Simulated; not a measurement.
All numbers below come from DFT PBE, scalar-relativistic, plane waves, PAW. All cells share a 420 eV cutoff and Γ-centred k meshes spaced at most about 0.3 Å⁻¹ (about 0.25 or finer for metals, 2π included). No spin polarisation.

All energies are static (0 K, no zero-point motion).

Two forms of Si₂Sb₅Se were relaxed alike.

A.

```cif
data_structure
_symmetry_space_group_name_H-M 'P3m1'
_symmetry_Int_Tables_number 156
_cell_length_a 4.1823
_cell_length_b 4.1823
_cell_length_c 16.6189
_cell_angle_alpha 90.000
_cell_angle_beta 90.000
_cell_angle_gamma 120.000
_cell_volume 251.75
loop_
_atom_site_label
_atom_site_type_symbol
_atom_site_symmetry_multiplicity
_atom_site_Wyckoff_symbol
_atom_site_fract_x
_atom_site_fract_y
_atom_site_fract_z
_atom_site_occupancy
Si1 Si 1 b 0.33333 0.66667 0.08902 1
Si2 Si 1 b 0.33333 0.66667 0.23135 1
Sb1 Sb 1 a 0.00000 0.00000 0.30075 1
Sb2 Sb 1 a 0.00000 0.00000 0.01897 1
Sb3 Sb 1 a 0.00000 0.00000 0.72545 1
Sb4 Sb 1 b 0.33333 0.66667 0.48980 1
Sb5 Sb 1 c 0.66667 0.33333 0.58606 1
Se1 Se 1 b 0.33333 0.66667 0.80261 1
```

B.

```cif
data_structure
_symmetry_space_group_name_H-M 'P3m1'
_symmetry_Int_Tables_number 156
_cell_length_a 4.1507
_cell_length_b 4.1507
_cell_length_c 16.6573
_cell_angle_alpha 90.000
_cell_angle_beta 90.000
_cell_angle_gamma 120.000
_cell_volume 248.53
loop_
_atom_site_label
_atom_site_type_symbol
_atom_site_symmetry_multiplicity
_atom_site_Wyckoff_symbol
_atom_site_fract_x
_atom_site_fract_y
_atom_site_fract_z
_atom_site_occupancy
Si1 Si 1 b 0.33333 0.66667 0.09337 1
Si2 Si 1 b 0.33333 0.66667 0.23629 1
Sb1 Sb 1 a 0.00000 0.00000 0.02288 1
Sb2 Sb 1 a 0.00000 0.00000 0.72828 1
Sb3 Sb 1 b 0.33333 0.66667 0.82542 1
Sb4 Sb 1 b 0.33333 0.66667 0.47653 1
Sb5 Sb 1 c 0.66667 0.33333 0.57360 1
Se1 Se 1 a 0.00000 0.00000 0.27862 1
```

Task: Which placement of the atoms is lower in energy, and by how much?

Result: B is lower, by 29 meV/atom. The two share one framework of sites and differ in which element sits where. A has space group P3m1 (No. 156), 31.5 Å³/atom and no gap on its mesh; B has space group P3m1 (No. 156), 31.1 Å³/atom and no gap. Counting Sb or Si atoms around Se (for each partner element, those within 1.25 times its shortest distance or 1.15 times the sum of covalent radii, where it is the nearest in units of that sum or under 1.3), A and B both have Se 3. A and B both hold Si–Si pairs and Sb–Sb nets. Even the lower one lies +0.09 eV/atom against the reference forms of the elements (uncorrected), so neither is stable at this level. In A, around Si on its first site lie 1 Si at 2.37 Å and 3 Sb at 2.68 Å; Sb on its first site is surrounded by 3 Si at 2.68 Å; around Se lie 3 Sb at 2.73 Å; 5 more sites not described. In B, Si on its first site has 1 Si at 2.38 Å and 3 Sb at 2.67 Å; Sb on its first site has 3 Si at 2.67 Å; Se is surrounded by 3 Si at 2.50 Å; 5 more sites not described. Both come from invented guesses.

For metals, differences of a few meV/atom aren't resolved. Weakly bound directions are ill-defined at this level, which has no dispersion term (P3m1 at 31.5 Å³/atom, P3m1 at 31.1 Å³/atom), and this can change margins and order among such cells. These runs have no spin–orbit coupling, which can matter for Sb.
